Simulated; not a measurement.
**Zone-centre phonons of CaMgCdAs2: input and output**

The calculation used DFT PBE, scalar-relativistic, plane waves, PAW.

Launched with:
```bash
dft run input.yaml --threads 2 --pin off --max-ram 6144MiB --backend cpu --events-out ev --progress --plain --runs-dir out
```

Input (bare energies are in eV):
```yaml
crystal:
  lattice:
    - [4.4090244973, 0.0, 0.0]
    - [-2.2045122487, 3.8183272206, 0.0]
    - [0.0, 0.0, 7.1776161719]
  atoms:
    - { symbol: Ca, position: [0.0, 0.0, -0.0009521481] }
    - { symbol: Mg, position: [0.6666666667, 0.3333333333, 0.367430229] }
    - { symbol: Cd, position: [0.3333333333, 0.6666666667, 0.6312690475] }
    - { symbol: As, position: [0.3333333333, 0.6666666667, 0.2425139647] }
    - { symbol: As, position: [0.6666666667, 0.3333333333, 0.7597389068] }
basis:
  ecutwfc: 420
kpoints:
  mp_grid: { grid: [6, 6, 4] }
hamiltonian:
  xc: pbe
scf:
  occupations: { method: fixed }
output:
  eigenvalues: true
phonons:
  method: dfpt
  dielectric: true
  rigid_motions: translations
  eigenvectors: true
```

Results section of the output:
```
--- Phonons (Γ-DFPT): 10 representative perturbations + reference, on 47 of 144 k-points (Σ response iterations 35) ---
  k mesh reduced under 2 symmetry operations, with k and −k counted as one. Each operation leaves every solved perturbation unchanged. A smaller set is not considered because the run solves the response ...
  ASR residual: 1.458e-4 → 0.000e0 eV/Å²; symmetrization residual: 3.596e-5 eV/Å²
  ASR residual per site (eV/Å²): 3.56e-6 1.46e-4 1.07e-5 2.34e-5 5.97e-5
  Γ frequencies (cm⁻¹): 0.00 0.00 0.00 82.31 82.31 124.40 134.77 134.77 159.76 162.48 167.24 167.24 240.43 240.43 242.27
  ε∞ (high-frequency dielectric tensor):
       11.525144     0.000000    -0.000000
        0.000000    11.525144     0.000000
       -0.000000     0.000000    11.446579
  ε⁰ (static dielectric tensor: ions relaxed, cell fixed):
       19.261094     0.000000     0.000000
        0.000000    19.261094     0.000000
        0.000000     0.000000    22.430773
  ε⁰ − ε∞ (ionic part):
        7.735950     0.000000     0.000000
        0.000000     7.735950     0.000000
        0.000000     0.000000    10.984194
  softest optical mode at Γ: 82.31 cm⁻¹; the repairs (sum rule, projections) moved no ω² at Γ by more than (2.77 cm⁻¹)²
  Born effective charges Z* (e; rows j = field, columns β = displacement):
    site 0:
         2.50903    0.00000   -0.00000
         0.00000    2.50903    0.00000
         0.00000    0.00000    2.99083
    site 1:
         1.87276    0.00000   -0.00000
         0.00000    1.87276    0.00000
         0.00000    0.00000    1.67863
    site 2:
         2.04281    0.00000   -0.00000
         0.00000    2.04281    0.00000
         0.00000    0.00000    1.77011
    site 3:
        -3.01002   -0.00000    0.00000
        -0.00000   -3.01002   -0.00000
        -0.00000   -0.00000   -3.33994
    site 4:
        -3.41458   -0.00000    0.00000
        -0.00000   -3.41458   -0.00000
         0.00000   -0.00000   -3.09963
  Z* charge neutrality: 5.294e-3 e pre-enforcement
  solved inside a basis spanned on kpoints, on 14×14×8 k-points transformed towards the longest dipole, which do not settle them: ε∞ is read to err by 1.5e-1, Z* by 1.4e-1 e (field_mesh: kpoints solves on kpoints); Z* is corrected for ...
  optical modes at Γ without the LO–TO term, one row a degenerate level:
      ω (cm⁻¹) modes IR ((D/Å)²/amu)
         82.31      2             0.0285
        124.40      1             2.6808
        134.77      2             2.9087
        159.76      1             0.0012
        162.48      1            11.5902
        167.24      2            14.7444
        240.43      2            10.6976
        242.27      1             0.5883
  optical modes at Γ + LO–TO along q̂ = [1.0000, 0.0000, 0.0000]:
      ω (cm⁻¹) modes IR ((D/Å)²/amu)
         82.31      1             0.0143
         82.38      1             0.0040
        124.40      1             2.6808
        134.77      1             1.4543
        138.06      1             0.2250
        159.76      1             0.0012
        162.48      1            11.5902
        167.24      1             7.3722
        191.97      1             3.8831
        240.43      1             5.3488
        242.27      1             0.5883
        264.09      1            10.0776
  optical modes at Γ + LO–TO along q̂ = [0.0000, 1.0000, 0.0000]:
      ω (cm⁻¹) modes IR ((D/Å)²/amu)
         82.31      1             0.0143
         82.38      1             0.0040
        124.40      1             2.6808
        134.77      1             1.4543
        138.06      1             0.2250
        159.76      1             0.0012
        162.48      1            11.5902
        167.24      1             7.3722
        191.97      1             3.8831
        240.43      1             5.3488
        242.27      1             0.5883
        264.09      1            10.0776
  optical modes at Γ + LO–TO along q̂ = [0.0000, 0.0000, 1.0000]:
      ω (cm⁻¹) modes IR ((D/Å)²/amu)
         82.31      2             0.0285
        130.00      1             0.2899
        134.77      2             2.9087
        159.76      1             0.0000
        167.24      2            14.7444
        213.50      1            11.1014
        240.43      2            10.6976
        246.99      1             3.4693
```

It took 8.6 min on 2 threads of Arm Neoverse V2, on a shared host, peak memory 4 GiB.

The cell was built by swapping an element in a database structure (itself possibly hypothetical) and relaxing; it need not be the stable form of this composition. The run warned that the response to a field isn't converged on this k mesh, and the frequencies, which stand on the same mesh, can be rough too.